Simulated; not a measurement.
Method: DFT PBE, scalar-relativistic, plane waves, PAW. All cells share a 420 eV cutoff and Γ-centred k meshes spaced at most about 0.3 Å⁻¹ (about 0.25 or finer for metals, 2π included). No spin polarisation.

Each guess is relaxed in cell and atoms at zero pressure, on a coarse mesh first where it starts far from rest and then on a converged one. The steps can't lower the symmetry of the start, but it can rise. Energies are static (0 K, no zero-point motion).

Two unrelaxed guesses for Hf2Al3N5:

A.

```xyz
10
Lattice="-1.6943 1.6943 11.9803 1.6943 -1.6943 11.9803 1.6943 1.6943 -11.9803" Properties=species:S:1:pos:R:3 pbc="T T T"
Hf    0.0000    0.0000    4.7921
Hf    0.0000    0.0000   19.1685
Al    0.0000    0.0000   14.3764
Al    0.0000    0.0000    9.5842
Al    0.0000    0.0000    0.0000
N     0.0000    0.0000   16.7724
N     0.0000    0.0000    7.1882
N     0.0000    0.0000   21.5646
N     0.0000    0.0000   11.9803
N     0.0000    0.0000    2.3961
```

B.

```xyz
10
Lattice="-1.6943 2.3961 8.4714 1.6943 -2.3961 8.4714 1.6943 2.3961 -8.4714" Properties=species:S:1:pos:R:3 pbc="T T T"
Hf    0.0000    0.0000    5.0828
Hf    0.0000    0.0000   11.8599
Al    0.0000    0.0000   15.2484
Al    0.0000    0.0000    8.4714
Al    0.0000    0.0000    1.6943
N     0.0000    2.3961    5.0828
N     1.6943    0.0000    6.7771
N     1.6943    0.0000    0.0000
N     0.0000    2.3961    1.6943
N     1.6943    0.0000    3.3885
```

**Question.** Do they relax into the same structure? If not, which is lower?

**Answer.** No. A ends lower, by 36 meV/atom. A: I4/mmm at 13.8 Å³/atom → I4/mmm at 10.0 Å³/atom; B: Immm at 13.8 Å³/atom → Immm at 9.9 Å³/atom. Counting N atoms around Al and Hf (those within 1.25 times the shortest such distance or 1.15 times the sum of covalent radii, 1.27 where that leaves under three; a plus sign parts nearer from farther groups; a slash parts the counts of unlike sites), the end of A has Hf 6, Al 2+4/6 and the end of B has Hf 6, Al 6. End of A. Conventional cell: a = 3.074 Å, c = 21.260 Å. Around Hf lie 5 N at 2.19–2.27 Å, 1 N at 2.43 Å, 8 Hf at 3.07–3.09 Å and 4 Al at 3.14 Å; Al on a site of symmetry 4mm is surrounded by 2 N at 1.95–2.04 Å, 4 N at 2.17 Å, 8 Al at 2.92–3.07 Å and 4 Hf at 3.14 Å; N on a site of symmetry 4mm has 1 Al at 2.04 Å, 4 Hf at 2.19 Å and 1 Hf at 2.43 Å; 3 more sites not described. End of B. Conventional cell: a = 2.974 Å, b = 4.356 Å, c = 15.334 Å. Hf is surrounded by 6 N at 2.19–2.31 Å, 6 Hf at 2.97–3.06 Å and 6 Al at 3.06–3.19 Å; around Al on a site of symmetry mm2 lie 6 N at 2.05–2.18 Å, 7 Al at 2.83–2.99 Å and 5 Hf at 3.11–3.19 Å; N on a site of symmetry mm2 is surrounded by 2 Al at 2.06 Å and 4 Hf at 2.19–2.31 Å; 3 more sites not described.

Ends held by symmetry can be saddle points. These runs have no spin–orbit coupling, which can matter for Hf.
